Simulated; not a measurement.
Molecular dynamics on a 1×1×1 supercell (4 atoms) of NaAlO₂ (ordering on rocksalt), relaxed with r2SCAN. Forces come from PBE: constant energy and volume (NVE), velocities drawn at 200 K, steps of 1 fs. Computed, non-magnetic; the trajectory is short and the cell small, so nothing here is a converged average. The structure comes from a prototype and may be hypothetical.

```yaml
crystal:
  lattice:
    - [1.4326273689, 0.8271277971, 5.280483565]
    - [-1.4326273689, 0.8271277971, 5.280483565]
    - [0.0, -1.6542555941, 5.280483565]
  atoms:
    - { symbol: Na, position: [1.0, 0.0, 0.0] }
    - { symbol: Al, position: [0.5, 0.5, 0.5] }
    - { symbol: O, position: [0.2298195268, 0.2298195268, 0.2298195268] }
    - { symbol: O, position: [0.7701804732, 0.7701804732, 0.7701804732] }
kpoints:
  mp_grid: { grid: [6, 6, 6] }
hamiltonian:
  xc: pbe
scf:
  occupations: { method: fermi_dirac, width: 0.02 }
md:
  ensemble: nve
  temperature: 200
  timestep: 1.0
  n_steps: 20
  initial_velocities: maxwell_boltzmann
  seed: 6014
```

Run as `dft run input.yaml --threads 4 --pin off --max-ram 3686MiB --backend cpu --events-out ev --progress --plain --runs-dir out`. Wall time 32 s on 4 threads of Arm Neoverse N1 (shared host), load about 0.9 per core; peak host memory 0.41 GiB.

Q: How do temperature and energy develop?

A: The temperature goes from 200 K to 52 K in 20 fs. The atoms start on their lattice sites with kinetic energy alone, so much of it first passes into potential energy. The conserved energy stays within 0.02 meV an atom. By the last step the atoms have moved 0.07 Å in the root mean square, the drift of the whole cell taken out, 0.09 Å at most.

| step | t (fs) | T (K) | free energy F from step 0 (meV/atom) | kinetic energy (meV/atom) | largest force (eV/Å) |
| --- | --- | --- | --- | --- | --- |
| 0 | 0 | 200 | 0.0 | 19.4 | 0.22 |
| 1 | 1 | 202 | -0.2 | 19.6 | 0.16 |
| 2 | 2 | 202 | -0.2 | 19.6 | 0.12 |
| 3 | 3 | 200 | 0.0 | 19.4 | 0.13 |
| 4 | 4 | 196 | 0.4 | 19.0 | 0.18 |
| 5 | 5 | 189 | 1.0 | 18.4 | 0.24 |
| 6 | 6 | 181 | 1.9 | 17.5 | 0.31 |
| 7 | 7 | 171 | 2.8 | 16.6 | 0.38 |
| 8 | 8 | 160 | 3.9 | 15.5 | 0.44 |
| 9 | 9 | 148 | 5.1 | 14.3 | 0.50 |
| 10 | 10 | 135 | 6.3 | 13.1 | 0.55 |
| 11 | 11 | 122 | 7.6 | 11.8 | 0.60 |
| 12 | 12 | 109 | 8.8 | 10.6 | 0.65 |
| 13 | 13 | 97 | 10.0 | 9.4 | 0.69 |
| 14 | 14 | 86 | 11.0 | 8.4 | 0.72 |
| 15 | 15 | 76 | 12.0 | 7.4 | 0.74 |
| 16 | 16 | 68 | 12.8 | 6.6 | 0.76 |
| 17 | 17 | 61 | 13.5 | 6.0 | 0.77 |
| 18 | 18 | 56 | 13.9 | 5.5 | 0.77 |
| 19 | 19 | 53 | 14.3 | 5.2 | 0.77 |
| 20 | 20 | 52 | 14.4 | 5.0 | 0.76 |

Positions (Å) and forces (eV/Å) at step 20:
```
Na   1.404   0.908   5.287     0.042  -0.369  -0.063
Al   0.028  -0.013   7.919    -0.231  -0.240   0.071
O    0.035  -0.045   3.672    -0.222   0.316  -0.576
O   -0.041  -0.048  12.162     0.410   0.293   0.568
```
